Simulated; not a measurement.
# Vibrational response of GeS

Level of theory: DFT PBE, scalar-relativistic, plane waves, PAW. Plane waves to 420 eV; Γ-centred k mesh 6×6×6; fixed occupations. No spin polarisation. Phonons by linear response, acoustic sum rule imposed.

Equilibrium structure at this level:
```yaml
crystal:
  lattice:
    - [0.00000, 6.00434, 3.43558]
    - [5.86040, 0.00000, 3.43558]
    - [5.86040, 6.00434, 0.00000]
  atoms:
    - { symbol: Ge, position: [0.16991, 0.25508, 0.59419] }
    - { symbol: Ge, position: [0.25508, 0.16991, 0.98082] }
    - { symbol: Ge, position: [0.26918, 0.65581, 0.99492] }
    - { symbol: Ge, position: [0.65581, 0.26918, 0.08009] }
    - { symbol: S, position: [0.58635, 0.48920, 0.76233] }
    - { symbol: S, position: [0.48920, 0.58635, 0.16212] }
    - { symbol: S, position: [0.48767, 0.08788, 0.66365] }
    - { symbol: S, position: [0.08788, 0.48767, 0.76080] }
```

The cell was found from a structure generator's guess, not taken from experiment.

**Question.** Is this structure stable against zone-centre distortions?

**Answer.** Yes, at Γ: no optical mode is imaginary. Strains and other wave vectors aren't tested by this run.

**Question.** List the optical modes at Γ without the LO field (i marks imaginary ones).

**Answer.**
```csv
frequency (THz),degeneracy,IR intensity of the level ((D/Å)²/amu)
1.21,1,0.07
1.51,1,0.00
2.01,1,0.06
2.73,1,0.00
2.80,1,0.33
2.94,1,0.32
3.04,1,0.00
3.80,1,0.36
3.98,1,0.00
6.57,1,14.75
6.72,1,0.00
6.83,1,0.00
7.02,1,15.63
7.22,1,4.26
8.09,1,1.94
8.23,1,1.04
8.44,1,0.00
9.20,1,0.00
9.61,1,0.41
9.65,1,0.22
10.37,1,2.95
```

The PBE phonon run behind this took 13 min (wall time) on 4 threads of Arm Neoverse V2, with a peak memory of 5.7 GiB. Launch command: `dft run input.yaml --threads 4 --pin off --max-ram 8192MiB --backend cpu --events-out ev --progress --plain --runs-dir out`. The host was shared, so the time is rough. The program was a development build.
